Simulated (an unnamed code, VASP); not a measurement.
**Two plane-wave programs on AlN**

INCAR

```
SYSTEM = AlN
  PREC = Accurate
  ENCUT = 520
  EDIFF = 1E-7
  ISMEAR = 0
  SIGMA = 0.02
  LREAL = .False.
  LASPH = .True.
  NELM = 100
  ALGO = Fast
  ISIF = 2
  LWAVE = .False.
  LCHARG = .False.
  LDIPOL = .True.
  IDIPOL = 3
  DIPOL = 0.5 0.5 0.500
  GGA = PE
  IVDW = 12
  IBRION = 2
  NSW = 60
  EDIFFG = -0.01
```

The input KPOINTS:

```
Automatic mesh
0
Gamma
  9 9 1
  0 0 0
```

Contents of POSCAR:

```
AlN
1.0
    2.9965769208      0.0000000000      0.0000000000
   -1.4982884604      2.5951117378      0.0000000000
    0.0000000000      0.0000000000     28.0000000000
Al N
1 1
Direct
    0.3333333333      0.6666666667      0.5000000000
    0.6666666667      0.3333333333      0.5000000000
```

Input for the unnamed code:

```yaml
crystal:
  lattice:
    - [2.9965769208, 0.0, 0.0]
    - [-1.4982884604, 2.5951117378, 0.0]
    - [0.0, 0.0, 28.0]
  atoms:
    - { symbol: Al, position: [0.3333333333, 0.6666666667, 0.5] }
    - { symbol: "N", position: [0.6666666667, 0.3333333333, 0.5] }
  periodic: [true, true, false]
basis:
  ecutwfc: 420
kpoints:
  mp_grid: { grid: [9, 9, 1] }
  band_path:
    path:
      - [0, 0, 0]
      - [0.5, 0, 0]
      - [0.333333333333, 0.333333333333, 0]
      - [0, 0, 0]
    npoints: 8
hamiltonian:
  xc: pbe
  dispersion: d3bj
scf:
  occupations: { method: gaussian, width: 0.02 }
output:
  forces: true
  stress: true
  eigenvalues: true
relax:
  adjacent_minimum: "off"
  f_tol: 0.01
  max_steps: 40
```

Change from the starting cell: biaxial strain -0.040, atoms relaxed.

Alike in both runs: task relaxation of the atoms; functional PBE; dispersion D3(BJ); k mesh 9 × 9 × 1; occupations gaussian, width 0.02 eV; no spin polarisation.

|  | VASP | unnamed code |
| --- | --- | --- |
| version | VASP 6.6.1 | unnamed code |
| potentials or method | VASP PAW PBE potentials, release 64 (Al, N) | scalar-relativistic, plane waves, PAW |
| plane-wave cutoff (eV) | 520 | 420 |
| valence electrons in the cell | 8 | 8 |

```csv
,VASP,unnamed code,unnamed code less VASP
"gap on the k mesh at the Fermi level, each at its own relaxed structure (eV)",3.22,3.22,+0.001
```

The unnamed code warned: «stress_scf_threshold_loose».

Caveats: the relaxation stopped at its first step, so nothing moved.
